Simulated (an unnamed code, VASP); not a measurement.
## MnO in VASP and in the unnamed code

INCAR

```
SYSTEM = MnO
ALGO = Normal
EDIFF = 1E-8
ENCUT = 520
GGA = PE
ISIF = 2
ISMEAR = -1
LASPH = .TRUE.
LCHARG = .FALSE.
LEFG = .TRUE.
LREAL = .FALSE.
LWAVE = .FALSE.
NBANDS = 16
NELM = 100
PREC = Accurate
SIGMA = 0.05
```

KPOINTS

```
k-points
0
G
  14 14 14
  0 0 0
```

POSCAR

```
MnO
1.0
    0.0000000000      2.4001540386      2.4001540386
    2.4001540386      0.0000000000      2.4001540386
    2.4001540386      2.4001540386      0.0000000000
Mn O
1 1
Direct
    0.0000000000      0.0000000000      0.0000000000
    0.2500000000      0.2500000000      0.2500000000
```

Input for the unnamed code:

```yaml
crystal:
  lattice:
    - [0.0, 2.4001540386, 2.4001540386]
    - [2.4001540386, 0.0, 2.4001540386]
    - [2.4001540386, 2.4001540386, 0.0]
  atoms:
    - { symbol: Mn, position: [0.0, 0.0, 0.0] }
    - { symbol: O, position: [0.25, 0.25, 0.25] }
kpoints:
  mp_grid: { grid: [14, 14, 14] }
scf:
  occupations: { method: fermi_dirac, width: 0.05 }
hamiltonian:
  xc: pbe
  pseudopotentials: { kind: paw }
output:
  forces: true
  stress: true
  eigenvalues: true
  efg: { contact_densities: true }
```

Alike in both runs: task electric field gradients; functional PBE; k mesh 14 × 14 × 14; occupations fermi-dirac, width 0.05 eV; no spin polarisation.

|  | VASP | unnamed code |
| --- | --- | --- |
| version | VASP 6.6.1 | unnamed code |
| potentials or method | VASP PAW PBE potentials, release 64 (Mn_pv, O) | PAW with the unnamed code's default frozen-core files, scalar-relativistic |
| plane-wave cutoff (eV) | 520 | 420 |
| valence electrons in the cell | 19 | 21 |

```csv
,VASP,unnamed code,unnamed code less VASP
Vzz of the field gradient on the site that differs most (V/Å²),0.0,0.0,+0.01
```

The two sets of potentials don't hold the same shells in valence.

Caveats: an odd number of electrons without spin polarisation forces a metal; a magnetic or distorted state may lie lower; the run has no spin polarisation; semilocal functionals often make such compounds metallic where correlation or magnetic order opens a gap, which also shifts bond lengths. With open d or f shells a metallic result of PBE can be an artefact of self-interaction; +U or a hybrid may open a gap. Spin polarisation is off, so any magnetic state and its effect on volume and gap are missing.
